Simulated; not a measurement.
## Structure optimisation: chromium, fcc

Level of theory: DFT, BLYP, plane waves (420 eV) with PAW, scalar-relativistic. (PAW data from PBE, frozen cores regenerated.)

k-point mesh 15×15×15, Fermi-Dirac smearing 0.05 eV, starting moments 1.50 μB. Cell and atoms relax.

Starting structure:

```
Cr
1.0
     0.00000    1.81674    1.81674
     1.81674    0.00000    1.81674
     1.81674    1.81674    0.00000
Cr
1
Direct
  0.00000 0.00000 0.00000
```

Q: The pressure at the start is 5.0 GPa. By how much does the volume change?

A: From 11.99 to 12.26 Å³ per atom, 2.2 %. The final cell has a = 3.660 Å.

Q: How much energy does the relaxation gain?

A: 4.1 meV per atom.

Path of the relaxation (the plane waves are chosen anew near the end, which can shift the energy a little):

```
step  E − E(final) (meV/atom)  V (Å³/atom)  P (GPa)  max force (eV/Å)
   0                     4.05       11.993     4.97             0.000
   1                     0.29       12.212     0.80             0.000
   2                     0.21       12.255     0.02             0.000
   3                     0.00       12.255     0.08             0.000
   4                     0.00       12.259     0.00             0.000
   5                     0.00       12.259     0.00             0.000
```

Q: Which magnetic state does it end in?

A: non-magnetic.

The BLYP relaxation behind this needed 10 s (wall time) on 2 threads (processor not recorded). The program was a development build.
